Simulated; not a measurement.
# Heated and quenched cell Zn16Si16P32

Theory: DFT, PBEsol, PAW, plane waves.

Command:

```sh
dft run in.yaml --threads 8 --pin off --max-ram 118750MiB --runs-dir r --events-out ev --progress --plain --backend cuda --devices 0, --max-vram 170GiB
```

The input less its lattice and atoms:

```yaml
accuracy: low
kpoints:
  mp_grid: { grid: [1, 1, 1] }
hamiltonian:
  xc: pbesol
scf:
  occupations: { method: fermi_dirac, width: 0.1 }
md:
  ensemble: nvt_langevin
  timestep: 2.5
  n_steps: 600
  temperature: 3200
  temperature_schedule: [{ n_steps: 300, end_temperature: 3200 }, { n_steps: 300, end_temperature: 300 }]
  friction: 0.02
  initial_velocities: maxwell_boltzmann
  seed: 1
```

Start:

```xyz
64
Lattice="11.0793 -0.0001 0.0000 -0.0001 11.0793 0.0000 0.0000 0.0000 10.8108" Properties=species:S:1:pos:R:3 pbc="T T T"
Zn   10.9460   11.0009    0.1818
Zn    0.2882    5.5296    0.1382
Zn    5.1309   10.9840   10.7957
Zn    5.6406    5.3853    0.0160
Zn    0.1281    2.4497    2.7856
Zn    0.0280    8.3257    2.4765
Zn    5.0884    2.8027    2.8776
Zn    5.2750    7.8633    2.8559
Zn    3.0644    0.0165    8.2591
Zn    2.6071    5.2796    8.2874
Zn    8.4904    0.2464    8.0240
Zn    8.2297    5.7619    8.1701
Zn    2.6213    2.8107    5.6511
Zn    2.6718    7.7696    5.2349
Zn    8.1349    2.7851    5.3690
Zn    8.0166    7.9716    5.4118
Si   10.7649    0.0138    5.7203
Si   10.9684    5.6495    5.6826
Si    5.6107    0.0167    5.4415
Si    5.0352    5.5879    5.4046
Si    2.8259    0.0071    2.8048
Si    2.8915    5.2258    2.3670
Si    8.4075   10.9400    2.6690
Si    8.2948    5.4189    2.6726
Si    2.9239    3.0715    0.2940
Si    2.8252    8.4493   10.4852
Si    8.2172    2.8067    0.0201
Si    8.1255    8.3092    0.0434
Si    0.1490    2.6921    8.3511
Si   11.0387    8.0115    8.0957
Si    5.6900    2.6895    7.9935
Si    5.8250    8.4826    7.8173
P     1.3059    1.4052    1.3487
P     1.4297    6.8763    1.3844
P     6.8152    1.3225    0.9725
P     7.5601    7.0778    1.3720
P     1.6038    1.2839    6.8736
P     1.1549    6.8239    6.9705
P     7.2055    1.4791    6.8265
P     6.9799    6.7253    7.0728
P     4.3193    4.2967    1.4165
P     4.1643    9.4526    1.3680
P     9.6945    4.3719    1.2640
P     9.8427    9.8076    1.0269
P     4.1311    1.5183    4.0125
P     3.9531    6.6936    4.0055
P     9.5613    1.5247    3.8876
P    10.0218    6.8450    4.2701
P     1.2759    4.3122    4.0231
P     1.5111    9.8894    3.8264
P     6.8784    4.1362    4.0134
P     6.6861    9.7133    3.8845
P     1.0443    4.0306    9.4031
P     1.3325    9.6338    8.9656
P     6.7655    3.8299    9.8247
P     6.6987   10.0445    9.4420
P     4.2478    3.8363    6.9937
P     4.3224    9.6435    6.7539
P     9.7549    4.1571    6.8816
P     9.9600    9.5833    7.0834
P     4.2444    1.6275    9.7522
P     4.6691    7.0253    8.8981
P     9.7114    1.4494    9.6737
P     9.6354    7.1207    9.3996
```

Some of the steps:

| step | free energy without the kinetic part, less step 39 (eV) | temperature (K) | largest force component (eV/Å) |
| --- | --- | --- | --- |
| 39 | 0.000 | 3036 | 3.96 |
| 79 | 13.747 | 2931 | 5.82 |
| 119 | 17.108 | 2889 | 5.60 |
| 159 | 19.824 | 3225 | 3.94 |
| 199 | 21.058 | 3413 | 4.99 |
| 239 | 23.336 | 2900 | 6.68 |
| 279 | 21.902 | 3147 | 5.25 |
| 319 | 25.317 | 3494 | 6.87 |
| 359 | 22.996 | 2677 | 7.67 |
| 399 | 17.651 | 2450 | 3.73 |
| 439 | 17.387 | 1766 | 4.08 |
| 479 | 14.934 | 1696 | 2.98 |
| 519 | 11.185 | 1164 | 2.74 |
| 559 | 8.240 | 884 | 1.70 |
| 599 | 4.188 | 487 | 1.52 |

Structure at step 319 of the program's count:

```xyz
64
Lattice="11.0793 -0.0001 0.0000 -0.0001 11.0793 0.0000 0.0000 0.0000 10.8108" Properties=species:S:1:pos:R:3 pbc="T T T"
Zn    0.2978    1.0894    9.2294
Zn   11.0076    5.6280    1.5377
Zn    5.8552    0.0140    1.0637
Zn    7.5057    6.5440    0.6862
Zn    0.8650    3.2086    1.2142
Zn    0.5161    8.2021    3.9091
Zn    5.3872    1.3472    4.5350
Zn    6.4294    6.6523    3.1323
Zn    2.4006    9.6549    0.5430
Zn    3.1537    6.9830    9.3268
Zn    8.5676   10.1119    6.2238
Zn    8.4937    5.3802    8.5597
Zn    1.0325    3.2304    4.2698
Zn    4.6846    9.8038    3.4971
Zn    9.5670    3.0979    7.8001
Zn    8.4475    7.5063    5.1880
Si   10.8070   10.0543    4.7166
Si    9.8755    1.6471    4.7416
Si    4.0025    1.2248    6.6016
Si    5.1821    6.1257    7.1820
Si   10.8990    0.5330    0.9532
Si    2.7107    5.0617    1.1515
Si    8.0467    2.4248    1.8252
Si    9.0012    5.5823    4.0913
Si    3.1297    2.7083    0.2053
Si    1.8002    8.3877    8.1694
Si    7.9041    3.7528    0.0090
Si    6.6799    9.4770    9.6811
Si    1.1042    4.3553   10.1927
Si    1.9322    9.0629    5.7924
Si    1.9500    2.8693    8.4437
Si    4.9635   10.7633    7.7915
P     9.6459    0.0850    3.0869
P     3.9992    6.6669    2.3762
P    10.0088    3.1077    3.0166
P     6.3739    5.5118    5.3360
P     3.4418    0.6772    9.3145
P     1.7965    6.1563    5.4977
P     7.2357    3.4342    4.5169
P     6.7069    7.0418    9.3433
P     5.4051    3.4418    0.4339
P     3.3293    0.2679    1.0615
P    10.1685    6.5264    9.8700
P     8.4194    7.2005    2.3951
P     3.5764    2.6244    2.9387
P     4.3383    7.3473    4.6625
P     8.1441    1.0300    5.2060
P     0.4818    5.4925    3.8210
P     0.3531    3.1437    6.4108
P     1.2348    0.3795    2.5773
P     6.5532    4.0762    2.6060
P     5.8636    8.4208    4.7669
P     0.5065    6.6052    7.4563
P     0.9666    8.0826    0.9559
P     7.3235    2.4389    8.9095
P     7.2056   10.5904    7.8314
P     2.4406    4.9952    8.0622
P     0.8029    0.9969    5.3119
P     8.1919    4.5437    5.8983
P     9.5887    8.4282    7.3760
P     5.4169    3.9215    8.9257
P     3.8107    9.1170    7.1368
P    10.1761    3.2191    9.8601
P    10.1378    8.8148    9.5221
```

End:

```xyz
64
Lattice="11.0793 -0.0001 0.0000 -0.0001 11.0793 0.0000 0.0000 0.0000 10.8108" Properties=species:S:1:pos:R:3 pbc="T T T"
Zn    1.2675    0.1778    8.4124
Zn    0.4026    4.6504    0.5916
Zn    5.9905    1.5114    0.5318
Zn    7.2767    6.6958   10.3402
Zn    0.9988    1.7966    0.8879
Zn    1.1679    9.1604    3.1191
Zn    5.6774    2.1441    5.2768
Zn    6.5726    5.4477    3.1423
Zn    0.8577    7.4927    0.8121
Zn    3.3523    6.3568    8.4300
Zn    7.0774    8.8532    5.4325
Zn    9.8107    6.3981    9.6815
Zn    0.1381    2.4314    3.3326
Zn    4.5325    7.9362    3.8481
Zn    8.5684    0.8865    7.6260
Zn    8.9335    6.7396    6.2195
Si    9.8580    7.2810    3.9181
Si    8.8892    1.4675    3.4690
Si    4.1088    2.1767    7.1091
Si    5.1707    5.0858    6.8196
Si    9.5924    0.9061    9.9439
Si    3.5158    4.9582    3.7157
Si    8.2766    1.1521    1.2527
Si    9.8758    5.1204    2.3688
Si    3.2913    3.1742    0.6804
Si    5.0704    9.4560    8.2562
Si    7.8080    3.9518   10.6059
Si    8.3459    8.0137    8.1960
Si    2.4211    4.2225    9.5571
Si    2.0568    9.9997    5.4397
Si    0.6116    2.9300    8.4470
Si    3.6430    0.4509    8.7408
P    10.4108   10.9394    2.3088
P     4.5487    6.4137    2.2013
P     8.2560    3.5329    2.1232
P     6.8768    5.6048    5.4168
P     3.7845    1.0794    0.2260
P     2.4840    7.3942    4.9951
P     9.2045    3.7394    6.0371
P     5.4654    7.2709    8.9693
P     5.5113    3.4721    1.5632
P     2.3571   10.0671   10.1326
P     1.3478    6.1750    9.8356
P     8.1627    6.4040    1.5778
P     2.4122    2.9837    2.7463
P     3.0782    5.3171    5.9673
P     7.9119    1.8893    5.5174
P     1.1137    6.5065    3.5044
P    10.9197    1.2713    7.0584
P     0.3939   10.7739   10.7506
P     4.6355    3.1228    3.4906
P     5.3743   10.0181    4.4138
P     1.8650    8.9388    7.4634
P     9.5202    8.6582    2.0011
P     6.9817    2.1710    9.3130
P     7.2265    9.9665    7.7273
P     2.0689    3.0642    6.4427
P     1.3384    1.3405    5.3353
P    10.7888    4.3898    4.7894
P    10.8594    9.1913    7.5992
P     5.2375    3.7339    8.6420
P     4.2590   10.2929    6.1672
P    10.3129    3.1412   10.2392
P    10.1038    8.8833    9.6269
```

The run ended as planned.

Time: 3.6 min of wall time on one NVIDIA GB200 with 8 processor threads, on a host shared with other runs; peak host memory 1.9 GiB.
